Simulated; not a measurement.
Theory: DFT PBE, scalar-relativistic, plane waves, PAW. Cutoff 420 eV, Γ-centred meshes of about 0.25 Å⁻¹ or finer for metals and 0.3 Å⁻¹ for insulators (2π included), Gaussian smearing. No spin polarisation.

Structures of Si₅P₃, relaxed with PBE:

A.

Space group Pm-3m (No. 221). a = 4.997 Å, b = 4.997 Å, c = 4.997 Å, α = 90.00°, β = 90.00°, γ = 90.00°
| atom | site | symmetry | x | y | z |
| --- | --- | --- | --- | --- | --- |
| Si | 3d | 4/mm.m | 0.5000 | 0.0000 | 0.0000 |
| Si | 1a | m-3m | 0.0000 | 0.0000 | 0.0000 |
| Si | 1b | m-3m | 0.5000 | 0.5000 | 0.5000 |
| P | 3c | 4/mm.m | 0.0000 | 0.5000 | 0.5000 |

B.

Space group P-3m1 (No. 164). a = 3.622 Å, b = 3.622 Å, c = 31.757 Å, α = 90.00°, β = 90.00°, γ = 120.00°
```csv
atom,site,symmetry,x,y,z
Si,2c,3m.,0.0000,0.0000,0.9631
Si,2d,3m.,0.6667,0.3333,0.2270
Si,2d,3m.,0.6667,0.3333,0.3010
Si,2d,3m.,0.3333,0.6667,0.4040
Si,2d,3m.,0.3333,0.6667,0.3295
P,2d,3m.,0.6667,0.3333,0.9325
P,2c,3m.,0.0000,0.0000,0.1961
P,2d,3m.,0.6667,0.3333,0.4350
```

C.

Space group P-43m (No. 215). a = 5.356 Å, b = 5.356 Å, c = 5.356 Å, α = 90.00°, β = 90.00°, γ = 90.00°
```csv
atom,site,symmetry,x,y,z
Si,1a,-43m,0.0000,0.0000,0.0000
Si,4e,.3m,0.7466,0.2534,0.7466
P,3c,-42.m,0.5000,0.5000,0.0000
```

With PBE the energies per atom relative to A are: B −200 meV, C +19 meV.

Problem. What do the differences become with r2SCAN (500 eV) at these PBE geometries?

Solution. The order changes from B < A < C to B < C < A.

```json
{"cell": "A", "group": "Pm-3m", "coarse PBE screen (meV/atom, to 10)": "0", "PBE, fine mesh (meV/atom)": "0", "r2SCAN at the PBE cell (meV/atom)": "0", "r2SCAN pressure (GPa)": "-0.8", "gap PBE (eV)": "0.00", "gap r2SCAN (eV)": "0.00"}
{"cell": "B", "group": "P-3m1", "coarse PBE screen (meV/atom, to 10)": "-220", "PBE, fine mesh (meV/atom)": "-200", "r2SCAN at the PBE cell (meV/atom)": "-291", "r2SCAN pressure (GPa)": "-1.4", "gap PBE (eV)": "0.61", "gap r2SCAN (eV)": "0.85"}
{"cell": "C", "group": "P-43m", "coarse PBE screen (meV/atom, to 10)": "-50", "PBE, fine mesh (meV/atom)": "19", "r2SCAN at the PBE cell (meV/atom)": "-39", "r2SCAN pressure (GPa)": "-1.7", "gap PBE (eV)": "0.00", "gap r2SCAN (eV)": "0.00"}
```

Energies count from A, gaps are read on the mesh, and pressure is positive in compression.

The k mesh leaves some 4 meV/atom of noise in the energy of each metallic cell. No dispersion correction is applied, so the spacing and binding between layers, chains or molecules are poorly described (P-3m1), and this can change margins and order among such cells. Kohn–Sham gaps at this level usually fall short of measured ones. In Pm-3m, P-43m an odd number of electrons in the primitive cell allows no gap without spin; a larger cell or a magnetic state could open one. With atoms moved at random, B came back. A and C had no clear such test and can be saddle points.

Wall time of the runs, where recorded: r2SCAN single point (3 runs, 8 to 16 atoms), 22 s to 1.9 min each on one thread; PBE cell relaxation (3 runs, 8 to 16 atoms), 37 s to 6.4 min each on one thread; PBE phonon run, 22 min on 3 threads. They ran on Intel Xeon at 2.5 GHz (Skylake/Cascade Lake). Launch command of the longest: `dft run input.yaml --threads 3 --pin off --max-ram 7680MiB --backend cpu --events-out ev --progress --plain --runs-dir out`. This isn't a like-for-like benchmark. The hosts were shared with other jobs. The program was a development build.
